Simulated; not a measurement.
input.yaml

```yaml
crystal:
  lattice:
    - [5.3846044762, 0.0, 0.0]
    - [-2.6923022381, 4.6632042658, 0.0]
    - [0.0, 0.0, 3.2122390052]
  atoms:
    - { symbol: Sb, position: [1.0, 0.0, 1.0] }
    - { symbol: Sb, position: [0.3333333333, 0.6666666667, 0.5] }
    - { symbol: Sb, position: [0.6666666667, 0.3333333333, 0.5] }
hamiltonian:
  xc: lda
  pseudopotentials:
    kind: paw
    paw:
      Sb: "pseudopotentials/Sb.paw"
basis:
  ecutwfc: 420
  fft_grid_basis: typed
kpoints:
  mp_grid: { grid: [8, 8, 11], shift: [0, 0, 0] }
magnetization:
  spin_polarized: false
scf:
  occupations: { method: fermi_dirac, width: 0.1 }
  lower_state_search: "off"
output:
  stress: true
```

Terminal output

```
Warning: the record states the generating functional pbe (its physics header spells it `PBE`), which answers neither for hamiltonian.xc's functional nor for the lda family's — results may be inconsistent (PPs are generated against a specific XC)
Engine: dft, aarch64-unknown-linux-gnu
Pseudopotentials: kind: paw
Pseudopotential: Sb, paw, valence charge 15, recommended cutoff 420 eV (normal) 
Functional definition: SPW92
  exchange = slater_x
  correlation = pw_c
Crystal: 3 atoms, lattice volume = 80.658 Å³
Basis set: ecut = 420 eV, 1589 PW (Γ)
Bands: 27, of which v1, the nominal top of the filled ones, is band 23 counted from 1 (22 counted from 0)
Symmetry: 24 space group operations
Space group: P6/mmm (ITA 191), of the structure as read, at distance tolerance 4.3e-5 Å
k-points: 60 of 704
Non-local potential: Sb, projectors of the file, l = 0: 2, l = 1: 2, l = 2: 2, l = 3: 2
PAW form: soft (Blöchl's): semilocal exchange-correlation on the pseudo side does not see the compensation charge
PAW frozen core: Sb, regenerated for the run's functional, and the local potential with it (the file was generated under x = pbe(κ = 0.804, μ = 0.2195149727645171), c = pbe(β = 0.06672455060314922))
PAW one-centre angular grid: Sb, 590 points (default); XC on 64 Gauss nodes
Initial density: superposition of atomic densities (neutral atoms: chi_scale 0, normalization atom), corrected by the library's trained network
Initial wavefunctions: pseudopotential atomic-orbital guess
Functional: x = slater, c = lda
SCF iter   1: F=—  HF=-19006.836287 eV  |F-HF|=—  |Δ(HF+E_count)|=         —  Δρ=6.68e-3  dr2=2.17e-2  ethr=1.77e-3  ⟨swp⟩=6.0  Hψ=6917  notcnv=0
SCF iter   2: F=—  HF=-19006.827866 eV  |F-HF|=—  |Δ(HF+E_count)|=   8.42e-3  Δρ=3.89e-3  dr2=7.48e-3  ethr=4.83e-5  ⟨swp⟩=1.3  Hψ=2119  notcnv=0
SCF iter   3: F=—  HF=-19006.825405 eV  |F-HF|=—  |Δ(HF+E_count)|=   2.46e-3  Δρ=7.17e-4  dr2=3.89e-4  ethr=1.66e-5  ⟨swp⟩=2.0  Hψ=2760  notcnv=0
SCF iter   4: F=—  HF=-19006.825245 eV  |F-HF|=—  |Δ(HF+E_count)|=   1.60e-4  Δρ=2.68e-4  dr2=4.07e-5  ethr=8.65e-7  ⟨swp⟩=2.0  Hψ=2978  notcnv=0
SCF iter   5: F=—  HF=-19006.825219 eV  |F-HF|=—  |Δ(HF+E_count)|=   2.55e-5  Δρ=1.14e-4  dr2=8.32e-6  ethr=9.05e-8  ⟨swp⟩=2.9  Hψ=3285  notcnv=0
SCF iter   6: F=—  HF=-19006.825216 eV  |F-HF|=—  |Δ(HF+E_count)|=   2.81e-6  Δρ=1.99e-5  dr2=3.75e-7  ethr=1.85e-8  ⟨swp⟩=2.3  Hψ=2892  notcnv=0
SCF iter   7: F=-19006.825216 eV  HF=-19006.825216 eV  |F-HF|=1.36e-8  |Δ(HF+E_count)|=   9.26e-8  Δρ=5.13e-6  dr2=1.76e-8  ethr=2.22e-10  ⟨swp⟩=4.9  Hψ=5166  notcnv=0
SCF 1 converged in 7 iterations: F = -19006.825216 eV  dr2 = 1.76e-8
SCF converged after 7 iterations
Free energy (F): -19006.825216 eV
Harris-Foulkes:  -19006.825216 eV  (|F-HF|=1.36e-8)
Internal energy: -19006.767172 eV  (E = F + TS)
E sigma→0 (E₀):  -19006.796194 eV
Entropy (-TS):   -0.058044 eV (-19.348 meV/atom)
Fermi energy:    11.250092 eV
--- Per-component energies (eV) ---
  E_band       = -443.613437
  E_kinetic    = 624.424168
  E_local      = -4328.968773  (includes V_loc(G=0)·N_el)
  E_nonlocal   = 1097.044784
  E_hartree    = 1969.041359
  E_xc         = -414.419941
  E_vxc        = -292.951839  (∫ρ·V_xc dr)
  E_paw        = -13277.225239  (= ΣΔE_a)
  E_vpaw       = -1481.250840  (= ΣTr[D̂ρ^β])
  E_aug_tail   = -0.000006  (compensation charges beyond the density's cutoff)
  E_ewald      = -4678.339995
  E_core_change = 1.676471  (= ΣΔE_core)
  E_smearing   = -0.058044  (= −TS)
  E_closure    = -0.000000  (closes the sum)
  Σ components = -19006.825216   (vs F -19006.825216, Δ=0.00e0)
--- Stress (GPa, compression-positive) ---
       -2.061828       0.000000      -0.000000
        0.000000      -2.061828      -0.000000
       -0.000000      -0.000000      -3.998272
  P = ⅓ Tr σ = -2.7073 GPa (-27.073 kbar)
```

Launched by

```sh
dft run input.yaml --threads 2 --pin off --max-ram 5120MiB --backend cpu --events-out ev --progress --plain --runs-dir out
```

On 2 threads of Arm Neoverse V1 (shared host) this took about 3.8 s of wall time and 7.3 s of CPU time.
